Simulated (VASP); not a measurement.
A run of VASP 6.6.1 is set up as follows.

File INCAR:

```
  PREC = Accurate
  ENCUT = 700
  EDIFF = 1E-6
  ISMEAR = 0
  SIGMA = 0.03
  LREAL = F
  LASPH = T
  NELM = 120
  ALGO = Fast
  ISIF = 2
  LWAVE = F
  LCHARG = F
  LDIPOL = T
  IDIPOL = 3
  DIPOL = 0.5 0.5 0.500
  GGA = PE
  IBRION = 2
  NSW = 90
  EDIFFG = -0.01
  KPAR = 2
```

File KPOINTS:

```
regular mesh
0
Gamma
  8 8 1
```

The input POSCAR:

```
NaF
1.0
    3.3162176700      0.0000000000      0.0000000000
    0.0000000000      3.3162176700      0.0000000000
    0.0000000000      0.0000000000     21.0347600000
Na F
4 4
Direct
    0.0000000000      0.0000000000      0.3327825000
    0.5000000000      0.5000000000      0.4442608300
    0.0000000000      0.0000000000      0.5557391700
    0.5000000000      0.5000000000      0.6672175000
    0.5000000000      0.5000000000      0.3327825000
    0.0000000000      0.0000000000      0.4442608300
    0.5000000000      0.5000000000      0.5557391700
    0.0000000000      0.0000000000      0.6672175000
```

Potentials or basis: VASP PAW PBE potentials, release 64 (Na_pv, F).

Command:

```bash
$ cat potpaw_PBE.64/Na_pv/POTCAR potpaw_PBE.64/F/POTCAR > POTCAR
$ mpirun -np 2 vasp_std > vasp.out
```

Problem. What does it give for the energy gained by relaxing?

Solution. 0.3 meV/atom.

Problem. Predict the band gap on the k mesh.

Solution. 5.63 eV, direct.

Step by step:
| step | energy change (eV) | largest force (eV/Å) | pressure (GPa) |
| --- | --- | --- | --- |
| 1 | 0.0000 | 0.0911 | -0.55 |
| 2 | -0.0011 | 0.0674 | -0.54 |
| 3 | -0.0020 | 0.0260 | -0.55 |
| 4 | -0.0020 | 0.0255 | -0.55 |
| 5 | -0.0022 | 0.0137 | -0.56 |
| 6 | -0.0022 | 0.0087 | -0.55 |

Timing: the PBE relaxation behind this (8 atoms in its input) took 4.4 min of wall time on 2 MPI ranks of Intel Xeon Platinum 8559C (Emerald Rapids). The host was shared with other jobs.
